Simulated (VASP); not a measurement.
Crystal: CsGeI3.

```
Ge Cs I
1.0
     5.94520    0.00000    0.00000
     0.00000    5.94520    0.00000
     0.00000    0.00000    5.94520
Ge Cs I
1 1 3
Direct
  0.00000 0.00000 0.00000
  0.50000 0.50000 0.50000
  0.50000 0.00000 0.00000
  0.00000 0.50000 0.00000
  0.00000 0.00000 0.50000
```

The cell was built by a generator and needn't be a form met in nature.

Base run:

| Quantity | Value |
| --- | --- |
| Program | VASP 6.6.1 |
| Functional | revPBE |
| Potentials or basis | VASP PAW PBE potentials, release 64 (Ge_d, Cs_sv, I) |
| Cutoff | 520 eV |
| k mesh | 3 × 3 × 3 |
| Occupations | fermi-dirac, width 0.0872 eV |
| Spin | no spin polarisation |

Its results: band gap on the k mesh 3.14 eV, direct; pressure 1.1 GPa.

Task: The run is repeated on the same cell with these changes: functional from revPBE to PBE. What comes out?

Result: Band gap on the k mesh 3.11 eV, direct; pressure 0.1 GPa.

PBE binds more tightly than revPBE, so the same cell stands under less pressure.

Caveats: spin-orbit coupling is left out, which moves the levels of the heavy elements; an odd mesh through Γ misses points on the zone boundary, where band edges often lie; the PAW data sets were made with another functional, which shifts forces and pressure a little (some runs).

Wall-clock times with 5 atoms in the input: revPBE single point, 30 s; PBE single point, 32 s. They ran on one MPI rank of Intel Xeon Platinum 8488C (Sapphire Rapids). Launch command: `mpirun -np 1 vasp_std > vasp.out`. This isn't a like-for-like benchmark. The hosts were shared, so the times are rough.
